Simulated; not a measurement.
## Relaxing scandium (omega (AlB2-type))

Computed with DFT, PBE, plane waves (420 eV) with PAW, scalar-relativistic.

k-point mesh 7×7×10, Fermi-Dirac smearing 0.1 eV, no spin polarisation. Cell and atoms relax.

Starting structure:

```yaml
crystal:
  lattice:
    - [5.20838, 0.00000, 0.00000]
    - [-2.60419, 4.51059, 0.00000]
    - [0.00000, 0.00000, 3.19273]
  atoms:
    - { symbol: Sc, position: [0.00000, 0.00000, 0.00000] }
    - { symbol: Sc, position: [0.33333, 0.66667, 0.50000] }
    - { symbol: Sc, position: [0.66667, 0.33333, 0.50000] }
```

Problem. The pressure at the start is -0.9 GPa. By how much does the volume change?

Solution. From 25.00 to 24.55 Å³ per atom, -1.8 %. The final cell has a = 5.140 Å, c = 3.219 Å (c/a = 0.626).

Problem. How much energy does the relaxation gain?

Solution. 3.2 meV per atom.

Cost: the PBE relaxation behind this (3 atoms in its input) needed 28 s of wall time on one thread of Intel Xeon Platinum 8259CL (Skylake/Cascade Lake). The host was shared, so the time is rough. The program was a development build.
